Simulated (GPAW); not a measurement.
A run of GPAW 26.7.0 is set up as follows.

Contents of run.py:

```python
from ase.dft.bandgap import bandgap
from ase.io import read, write
from ase.units import GPa
from gpaw import GPAW, PW

atoms = read('PrS.xyz')
atoms.set_initial_magnetic_moments([1.3, 0.0])

calc = GPAW(mode=PW(800),
            xc='PBE',
            kpts={'size': (5, 5, 5), 'gamma': True},
            occupations={'name': 'methfessel-paxton', 'order': 0, 'width': 0.05},
            setups={'Pr': ':f,3.0'},
            nbands=22,
            convergence={'density': 1e-05, 'energy': 1e-05},
            maxiter=150,
            txt='gpaw.txt')
atoms.calc = calc
energy = atoms.get_potential_energy()
forces = atoms.get_forces()
stress = atoms.get_stress()
calc.write('gs.gpw')
write('result.traj', atoms)
print(f'Energy: {energy:.6f} eV')
print('Forces (eV/A):')
print(forces.round(4))
print('Stress (GPa):', (stress / GPa).round(3))
print('Moments:', calc.get_magnetic_moments().round(3))
print('Fermi level:', round(calc.get_fermi_level(), 4), 'eV')
print(f'Gap: {bandgap(calc)[0]:.4f} eV, direct: {bandgap(calc, direct=True)[0]:.4f} eV')
```

Contents of PrS.xyz:

```xyz
2
Lattice="0.0000000000 3.1030036500 3.1030036500 3.1030036500 0.0000000000 3.1030036500 3.1030036500 3.1030036500 0.0000000000" Properties=species:S:1:pos:R:3 pbc="T T T"
Pr     0.0000000000      0.0000000000      0.0000000000
S      1.5515018250      1.5515018250      1.5515018250
```

Potentials or basis: GPAW PAW data sets (gpaw-data 1.2.1), pw.

Run with:

```sh
$ OMP_NUM_THREADS=1 python run.py
```

Task: Estimate the pressure.

Result: 6.1 GPa.

Task: Estimate the site moments.

Result: Pr +2.29; S -0.05 μB.

Task: What does it give for the band gap on the k mesh?

Result: None (metal or under the smearing width).

Task: What does it give for the net moment?

Result: 3.00 μB per cell.

Caveat: one-centre terms of the f shell are cut off; the magnetic or orbital state may not be the lowest; spin-orbit coupling is left out, which moves the levels of the heavy elements. The state reached can hang on the start; a lower one may exist.

Cost: the PBE+U single point behind this (2 atoms in its input) took 52 s of wall time on one thread of Arm Neoverse V2. The host was shared, so the time is rough.
